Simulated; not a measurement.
# LiF: a single-point run

The task is a single-point run on LiF. The structure is shown as the input types it. The cell is built on a prototype (zincblende) and needn't be the phase found in nature.

Program: an electronic-structure code. Level of theory: density functional or hybrid calculation with the settings of its input, plane waves (as first typed). These are calculated values, not measurements.

4 further runs of the same task are left out: 4 that didn't finish.

### 1 Starting point

It takes space group F-43m (No. 216, cubic). Conventional cell: a = 4.289 Å, b = 4.289 Å, c = 4.289 Å, α = 90.00°, β = 90.00°, γ = 90.00°. Li (site symmetry -43m) has 4 F at 1.86 Å as nearest neighbours. F (site symmetry -43m) is surrounded by 4 Li at 1.86 Å.

As a file:

```
CELL_PARAMETERS angstrom
0.00000 2.14461 2.14461
2.14461 0.00000 2.14461
2.14461 2.14461 0.00000
ATOMIC_POSITIONS crystal
Li 0.00000 0.00000 0.00000
F 0.25000 0.25000 0.25000
```

### 2 Running it

Input file input.yaml:

```yaml
crystal:
  lattice:
    - [0.0, 2.144610548, 2.144610548]
    - [2.144610548, 0.0, 2.144610548]
    - [2.144610548, 2.144610548, 0.0]
  atoms:
    - { symbol: Li, position: [0.0, 0.0, 0.0] }
    - { symbol: F, position: [0.25, 0.25, 0.25] }
kpoints:
  mp_grid: { grid: [8, 8, 8] }
hamiltonian:
  xc: pbesol
scf:
  occupations: { method: fixed }
  n_extra_bands: 4
  max_iter: 97
output:
  forces: true
  stress: true
  eigenvalues: true
basis:
  ecutwfc: 80
```

Launch:

```console
$ dft run input.yaml --threads 4 --pin off --max-ram 3686MiB --backend cpu --events-out ev --progress --plain --runs-dir out
```

What happens when this is run?

The run converged and reported no error, with warnings (cutoff below recommended, metallic iterate). Its log warns: «basis.ecutwfc = 80 eV is below the records' recommended 420 eV ...»

In the input, basis.ecutwfc is 80. With so few plane waves the basis is incomplete by a wide margin. The potentials' recommended cutoff is 420 eV.

To check: delete basis.ecutwfc (the default then holds).

Run times: of two timed runs behind this (inputs of 2 atoms), the shorter needed 1.6 s of wall time and the longer 1.8 s, on 4 threads (processor not recorded). Of these: PBEsol single point, 1.8 s. The program was a development build.
